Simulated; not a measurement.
## A series in volume ratio on As2Ru

Results calculated with an electronic-structure code, not measured. Plane-wave density functional theory, PAW datasets, Gaussian smearing 0.05 eV: equation of state, the given cell scaled in volume with shape and atoms relaxed at each volume.

The cell before it is scaled or strained (space group P-3m1, No. 164):
```
As2Ru
1.0
      3.2122     0.0000     0.0000
     -1.6061     2.7819     0.0000
      0.0000     0.0000     5.4705
Ru As
1 2
Direct
  0.00000 0.00000 0.00000
  0.33330 0.66670 0.30540
  0.66670 0.33330 0.69460
```

Settings of every row: paw set soft_2; functional PBEsol; spin treatment none; moment partition spheres; spin axis none; wave cutoff 420 eV; k mesh 12x12x6; symmetry use detected.

Atom hubbard u: 0 on all atoms.

Limits: no dispersion term, layers or molecules are underbound; the cell comes from a prototype or a list of computed structures and needn't be the stable phase.

| row | volume ratio | V (Å³/atom) | pressure (GPa) | energy above given cell (meV per atom) |
| --- | --- | --- | --- | --- |
| 1 | 0.96 | 15.643 | 5.326 | 10.08 |
| 2 | 0.98 | 15.969 | ? | ? |
| 3 | 1 | 16.295 | 0.017 | 0 |
| 4 | 1.02 | 16.621 | -2.186 | 2.26 |
| 5 | 1.04 | 16.947 | -4.064 | 8.71 |

Question: what pressure and energy above given cell should row 2 give?

Worked fit of pressure. Take u = (V_r/V)^(2/3) − 1 with V_r = 16.458 Å³ an atom, which is twice the finite (Eulerian) strain; such expansions in the strain, on which the Birch-Murnaghan equation of state is built, carry the rest volume and the bulk modulus. The shown rows have u = 0.03444, 0.00666, -0.00655, -0.01933. Least squares give pressure = −1.1199 + 165.018 × u + 644.26 × u² GPa; a straight line predicts inner rows, each left out in turn, worse (root mean square 0.28 against 0.026 GPa). The rows lie off it by -0.001, 0.009, -0.013, 0.005 (root mean square 0.0083 GPa). The pressure vanishes at u = 0.0066, or V = 16.3 Å³ an atom, and there the bulk modulus with shape and atoms relaxed is B = −V dP/dV = (2/3)(1 + u) dP/du = 116 GPa. The withheld row has u = 0.02031, so the fit gives −1.1199 + 165.018 × (0.02031) + 644.26 × (0.02031)² = 2.497 GPa.

The calculation gave 2.401 GPa. The fit lies 0.096 GPa (4 % of the value, 1 % of the column's range) above it; its largest miss of a shown row is 0.013 GPa.

Worked fit of energy above given cell. Take u = (V_r/V)^(2/3) − 1 with V_r = 16.458 Å³ an atom, which is twice the finite (Eulerian) strain; such expansions in the strain, on which the Birch-Murnaghan equation of state is built, carry the rest volume and the bulk modulus. The shown rows have u = 0.03444, 0.00666, -0.00655, -0.01933. Least squares give energy above given cell = 0.572 − 170.62 × u + 12969.2 × u² meV per atom; a straight line predicts inner rows, each left out in turn, worse (root mean square 5.7 against 0.029 meV per atom). The rows lie off it by 0.00, -0.01, 0.01, -0.01. Its lowest point lies at u = 0.0066, or V = 16.3 Å³ an atom, and the curvature there gives the bulk modulus with shape and atoms relaxed, B = (4/9)(1 + u)² E″(u)/V = 115 GPa. The withheld row has u = 0.02031, so the fit gives 0.572 − 170.62 × (0.02031) + 12969.2 × (0.02031)² = 2.46 meV per atom.

The calculation gave 2.38 meV per atom. The fit lies 0.08 meV per atom (3.4 % of the value, 0.79 % of the column's range) above it; its largest miss of a shown row is 0.01 meV per atom.

Wall time of the runs with 3 atoms in the input, where recorded: PBEsol fixed-volume relaxation (4 runs), 8.9 to 9.3 s each; PBEsol single point, 9.5 s. They ran on 4 threads (processor not recorded). Launch command: `dft run input.yaml --threads 4 --pin off --max-ram 4096MiB --backend cpu --events-out ev --progress --plain --runs-dir out`. The times give a sense of scale, and aren't a controlled comparison. The program was a development build.
